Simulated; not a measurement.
B4SbAs3, ordered on the zincblende lattice with 8 atoms a cell, 8 atoms and 72 valence electrons in a cell of about 118 Å³, was run 8 times in a PAW code, each time on 4 threads of AMD EPYC 9R45 96-Core Processor (Zen 5), on a shared host.

```tsv
run	k mesh	irreducible k	cutoff (eV)	plane waves	bands	SCF iterations	wall time	peak host memory (GiB)
relaxation, PBE	8×8×8	59	420	2357	44	47	24 s	0.7
relaxation, r2SCAN	6×6×6	30	500	2953	44	27	16 s	0.92
bands, PBE	8×8×8	59	420	2261	42	6	4.4 s	0.68
single point, r2SCAN	8×8×8	59	500	2953	42	7	6.2 s	0.94
single point, HSE06	4×4×4	13	420	2261	42	15	65 s	2.3
single point, PBE+SOC	8×8×8	59	420	2261	84	9	24 s	1.9
field response, r2SCAN	6×6×6	112	500	2953	44	15	120 s	4.2
single point, PBE0	4×4×4	13	420	2261	42	17	66 s	2.3
```

The slowest run (field response, r2SCAN) took about 27 times as long as the quickest (bands, PBE).

Only the levels marked +SOC include spin-orbit coupling.
